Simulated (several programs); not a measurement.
# SnTe (GeS-type puckered monolayer) from semi-empirical methods to plane-wave DFT

SnTe (GeS-type puckered monolayer), relaxed with r2SCAN in the unnamed code, was computed with several methods. The sheet's in-plane cell has a = 4.724 Å, b = 4.494 Å (γ = 90.0°), and its outermost atoms lie 3.00 Å apart along the normal. Sn has 5 Te at 2.90–3.50 Å; Te has 5 Sn at 2.90–3.50 Å. No spin polarisation. The prototype was imposed, so other structures may be more stable.

```xyz
4
Lattice="4.7239 0.0000 0.0000 0.0000 4.4938 0.0000 0.0000 0.0000 29.4168" Properties=species:S:1:pos:R:3 pbc="T T F"
Sn    0.3949    0.0000   10.8879
Te    2.4395    2.2469   10.9981
Sn    2.7568    2.2469    8.1121
Te    0.0775    0.0000    8.0019
```
The sheet repeats along a and b alone.

Gaps and times are for a single point on this cell. Times are rough, from shared hosts (AMD EPYC 7R13 Processor; Arm Neoverse V1; NVIDIA H100 80GB HBM3), and each method has its own mesh and cell size. PM6 (MOPAC), PM7 (MOPAC), GFN1-xTB (tblite), GFN2-xTB (tblite) treat a cluster of cells at its zone centre, which samples few k points: where these miss a band edge, the gap comes out too large for that reason alone. Gaps from k meshes are read at a limited set of points (mesh, symmetry points, PBE's band edges), so each method's own least gap may be somewhat smaller. xTB and the PM methods were fitted mostly to molecules, and can miss a solid's gap by electronvolts. Minimal bases can be far off for gaps. Times of the plane-wave ladder aren't listed, since it ran on unlike processors and cards. GLLB-SC's gap includes the derivative discontinuity. d marks a direct gap, i an indirect one (no mark: not told apart), a dash a value that wasn't computed or didn't pass its checks.

```json
{"method": "PM7 (MOPAC)", "kind": "semi-empirical", "gap (eV)": "7.66", "atoms computed": "cluster", "processor time": "–"}
{"method": "PM6 (MOPAC)", "kind": "semi-empirical", "gap (eV)": "4.74", "atoms computed": "cluster", "processor time": "–"}
{"method": "GFN1-xTB (tblite)", "kind": "tight binding", "gap (eV)": "2.25", "atoms computed": "cluster", "processor time": "–"}
{"method": "GFN2-xTB (tblite)", "kind": "tight binding", "gap (eV)": "2.17", "atoms computed": "cluster", "processor time": "–"}
{"method": "light PBE (260 eV and a coarse mesh)", "kind": "light plane-wave", "gap (eV)": "0.85 i", "atoms computed": "4", "processor time": "6.7 s"}
{"method": "PBE+SOC", "kind": "semilocal", "gap (eV)": "0.76 i", "atoms computed": "4", "processor time": "–"}
{"method": "PBE/single zeta (GPAW)", "kind": "small basis", "gap (eV)": "0.92 i", "atoms computed": "4", "processor time": "–"}
{"method": "LDA", "kind": "semilocal", "gap (eV)": "0.83 i", "atoms computed": "4", "processor time": "–"}
{"method": "PBE", "kind": "semilocal", "gap (eV)": "0.87 i", "atoms computed": "4", "processor time": "–"}
{"method": "r2SCAN0", "kind": "hybrid", "gap (eV)": "1.77 d", "atoms computed": "4", "processor time": "–"}
{"method": "HSE06", "kind": "hybrid", "gap (eV)": "1.20 i", "atoms computed": "4", "processor time": "–"}
{"method": "PBE0", "kind": "hybrid", "gap (eV)": "1.63 d", "atoms computed": "4", "processor time": "–"}
{"method": "r2SCANh", "kind": "hybrid", "gap (eV)": "1.33 d", "atoms computed": "4", "processor time": "–"}
{"method": "r2SCAN", "kind": "semilocal", "gap (eV)": "1.04 i", "atoms computed": "4", "processor time": "–"}
{"method": "HSE06+SOC", "kind": "hybrid", "gap (eV)": "1.08 i", "atoms computed": "4", "processor time": "–"}
{"method": "GLLB-SC (GPAW)", "kind": "model potential", "gap (eV)": "1.46", "atoms computed": "4", "processor time": "–"}
```

Against HSE06 (1.20 eV) and with closed or daggered gaps left aside, the nearest gap at the points sampled is that of HSE06+SOC (-0.12 eV) and the farthest that of PM7 (MOPAC) (+6.46 eV). HSE06 is only a yardstick of convenience, and nearness to it can be luck.

Only the rows marked +SOC include spin-orbit coupling.
